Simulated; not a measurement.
CaS (rocksalt), relaxed with r2SCAN in a PAW code. The symmetry is Fm-3m (No. 225, cubic); conventional cell a = 5.696 Å, 23.10 Å³ an atom. Ca is surrounded by 6 S at 2.85 Å; S is surrounded by 6 Ca at 2.85 Å.

The axes x, y and z are those of this cell:
```
Ca S
1.0
     0.00000    2.84795    2.84795
     2.84795    0.00000    2.84795
     2.84795    2.84795    0.00000
Ca S
1 1
Direct
  0.00000 0.00000 0.00000
  0.50000 0.50000 0.50000
```

Unstrained: With PBE the valence top lies at Γ and the conduction bottom at X, 2.363 eV higher; the smallest vertical gap, at X, is 3.169 eV. The r2SCAN gap is indirect, 2.801 eV (Γ to X), below the direct gap of 3.629 eV at X. With HSE06 the valence top lies at Γ and the conduction bottom at X, 3.411 eV higher; the smallest vertical gap, at X, is 4.317 eV. Meshes: PBE 8×8×8, r2SCAN 8×8×8, HSE06 6×6×6. Strains are changes of length per length. After each strain the atoms were relaxed again with r2SCAN within the symmetry that the strain leaves, so tilts or polar shifts that break it weren't tested; points keep the names that they have in the unstrained zone. No spin polarisation and no zero-point or thermal motion.

Q: One strain changed the r2SCAN stress by xx -3.06, yy -3.06, zz -0.02 GPa (compression positive) and the gap by +0.060 eV (PBE), +0.058 eV (r2SCAN), +0.071 eV (HSE06). Which kind of strain was it, and roughly how large?

A: Epitaxial +2.34 % in the xy plane, free normal strain -0.78 %. The pattern of the stress gives the kind; the size needs the stiffness, so it is an estimate.

Q: Apply uniaxial -5.91 % along [111], other directions held. How far does the gap move, against the unstrained cell?

A: PBE: the gap goes from 2.363 to 2.002 eV (-0.361 eV); with r2SCAN the top three valence levels at Γ, degenerate before, become 1+2 from the top over 314 meV. r2SCAN: the gap goes from 2.801 to 2.426 eV (-0.375 eV). HSE06: the gap goes from 3.411 to 3.022 eV (-0.389 eV). The r2SCAN energy rises by 28.6 meV an atom.

Q: Estimate what epitaxial -3.16 % in the plane normal to [111], free normal strain +2.14 % does to the gap.

A: PBE: the gap goes from 2.363 to 2.147 eV (-0.216 eV); with r2SCAN the top three valence levels at Γ, degenerate before, become 2+1 from the top over 314 meV. r2SCAN: the gap goes from 2.801 to 2.577 eV (-0.224 eV). HSE06: the gap goes from 3.411 to 3.179 eV (-0.232 eV). The r2SCAN energy rises by 18.6 meV an atom.

The meshes of the hybrids are coarse, so their gaps aren't converged to the digits shown.

The splittings at Γ are without spin-orbit coupling, which regroups them where it is of like size or larger.

Wall time of the runs with 2 atoms in the input: PBE single point (4 runs), 0.65 to 3.9 s each; r2SCAN single point (4 runs), 1.4 to 7.4 s each; HSE06 single point (4 runs), 17 s to 2.6 min each. They ran on 2 to 4 threads (processor not recorded). Launch command of the longest: `dft run input.yaml --threads 2 --pin off --max-ram 2211MiB --backend cpu --events-out ev --progress --plain --runs-dir out`. The times give a sense of scale, and aren't a controlled comparison. The program was a development build.
